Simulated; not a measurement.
Molecular dynamics on a 2×2×1 supercell (16 atoms) of GaSb (wurtzite), relaxed with r2SCAN. Forces come from PBEsol in a plane-wave code: constant energy and volume (NVE), velocities drawn at 1300 K, steps of 1.5 fs. Spin polarisation is off, nuclei are classical, and the run is far too short for thermal averages. The structure comes from a prototype and may be hypothetical.

```yaml
crystal:
  lattice:
    - [8.6472775841, 1.0e-10, 0.0]
    - [-4.3236387921, 7.4887620614, 0.0]
    - [0.0, 0.0, 7.1199593354]
  atoms:
    - { symbol: Ga, position: [0.1666666667, 0.3333333333, 0.0004501404] }
    - { symbol: Ga, position: [0.3333333333, 0.1666666667, 0.5004501404] }
    - { symbol: Sb, position: [0.1666666667, 0.3333333333, 0.3745498596] }
    - { symbol: Sb, position: [0.3333333333, 0.1666666667, 0.8745498596] }
    - { symbol: Ga, position: [0.1666666667, 0.8333333333, 0.0004501404] }
    - { symbol: Ga, position: [0.3333333333, 0.6666666667, 0.5004501404] }
    - { symbol: Sb, position: [0.1666666667, 0.8333333333, 0.3745498596] }
    - { symbol: Sb, position: [0.3333333333, 0.6666666667, 0.8745498596] }
    - { symbol: Ga, position: [0.6666666667, 0.3333333333, 0.0004501404] }
    - { symbol: Ga, position: [0.8333333333, 0.1666666667, 0.5004501404] }
    - { symbol: Sb, position: [0.6666666667, 0.3333333333, 0.3745498596] }
    - { symbol: Sb, position: [0.8333333333, 0.1666666667, 0.8745498596] }
    - { symbol: Ga, position: [0.6666666667, 0.8333333333, 0.0004501404] }
    - { symbol: Ga, position: [0.8333333333, 0.6666666667, 0.5004501404] }
    - { symbol: Sb, position: [0.6666666667, 0.8333333333, 0.3745498596] }
    - { symbol: Sb, position: [0.8333333333, 0.6666666667, 0.8745498596] }
kpoints:
  mp_grid: { grid: [3, 3, 2] }
hamiltonian:
  xc: pbesol
scf:
  occupations: { method: fermi_dirac, width: 0.112 }
md:
  ensemble: nve
  temperature: 1300
  timestep: 1.5
  n_steps: 20
  initial_velocities: maxwell_boltzmann
  seed: 8020
```

Command: `dft run input.yaml --threads 4 --pin off --max-ram 3686MiB --backend cpu --events-out ev --progress --plain --runs-dir out`. It ended after 7.6 min on 4 threads of Arm Neoverse N1, on a shared host, load about 0.9 per core; peak host memory 2 GiB.

```csv
step,t (fs),T (K),free energy F from step 0 (meV/atom),kinetic energy (meV/atom),largest force (eV/Å)
0,0,1300,0.0,157.5,0.01
1,1.5,1297,0.3,157.2,0.12
2,3,1290,1.2,156.3,0.25
3,4.5,1277,2.8,154.8,0.38
4,6,1259,4.9,152.6,0.52
5,7.5,1237,7.7,149.9,0.65
6,9,1209,11.0,146.6,0.78
7,10.5,1178,14.8,142.7,0.91
8,12,1142,19.2,138.4,1.04
9,13.5,1103,23.9,133.6,1.17
10,15,1060,29.1,128.5,1.30
11,16.5,1015,34.6,123.0,1.42
12,18,967,40.4,117.2,1.54
13,19.5,918,46.3,111.3,1.67
14,21,868,52.4,105.2,1.78
15,22.5,818,58.5,99.1,1.90
16,24,768,64.5,93.1,2.00
17,25.5,719,70.4,87.1,2.10
```

The temperature goes from 1300 K to 719 K in 25.5 fs. The atoms start on their lattice sites with kinetic energy alone, so much of it first passes into potential energy. The conserved energy stays within 0.05 meV an atom. By the last step the atoms have moved 0.14 Å in the root mean square, the drift of the whole cell taken out, 0.22 Å at most. The job's limit cut the run after 17 of 20 steps.

Positions (Å) and forces (eV/Å) at step 17:
```
Ga  -0.166   2.501  -0.034     1.069  -0.948   0.335
Ga   2.152   1.332   3.472    -0.060  -0.864   0.273
Sb  -0.008   2.494   2.581     0.229   0.786   0.493
Sb   2.164   1.283   6.204    -0.368  -0.224  -0.118
Ga  -1.984   6.214  -0.004    -1.112   0.565  -0.879
Ga   0.038   4.992   3.783    -0.012   0.157  -2.097
Sb  -2.130   6.213   2.496     0.142   0.172   2.048
Sb   0.018   4.872   6.278    -0.617   0.096  -0.019
Ga   4.257   2.567   0.037     0.424  -0.283  -0.033
Ga   6.559   1.340   3.585    -0.277  -0.527   0.258
Sb   4.338   2.471   2.726     0.143   0.854  -0.254
Sb   6.492   1.178   6.285    -1.184  -0.217  -0.465
Ga   2.029   6.076  -0.025     1.131   1.038   0.751
Ga   4.245   5.133   3.555     1.310  -1.036   0.320
Sb   2.239   6.276   2.668    -1.609   0.414  -0.197
Sb   4.276   5.055   6.277     0.790   0.015  -0.417
```
